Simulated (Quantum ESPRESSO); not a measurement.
Crystal: TiAs.

```
CELL_PARAMETERS angstrom
0.00000 2.88157 2.88157
2.88157 0.00000 2.88157
2.88157 2.88157 0.00000
ATOMIC_POSITIONS crystal
Ti 0.00000 0.00000 0.00000
As 0.75000 0.75000 0.75000
```

The cell was built by a generator and needn't be a form met in nature.

Base run:

- Program: Quantum ESPRESSO 7.5
- Functional: PBE
- Potentials or basis: SSSP 1.3 efficiency PBE
- Cutoff: 748 eV
- Density cutoff: 5987 eV
- k mesh: 8 × 8 × 8
- Occupations: fermi-dirac, width 0.05 eV
- Spin: no spin polarisation
- Hubbard terms: Ti d U = 8 eV

Its results: band gap on the k mesh none (metal or under the smearing width); pressure 6.2 GPa.

Q: The run is repeated on the same cell with these changes: hubbard terms from Ti d U = 8 eV to Ti d U = 1 eV. What comes out?

A: Band gap on the k mesh none (metal or under the smearing width); pressure 0.8 GPa.

Caveats: U without spin polarisation on a metal has little footing; the U is typed as a test and isn't derived for this compound.

Cost: of two timed runs behind this (PBE+U single point; inputs of 2 atoms), the shorter took 33 s of wall time and the longer 34 s, on one thread of Arm Neoverse V1. Launch command of the longer: `OMP_NUM_THREADS=1 pw.x -in pw.in > pw.out`. The hosts were shared, so the times are rough.
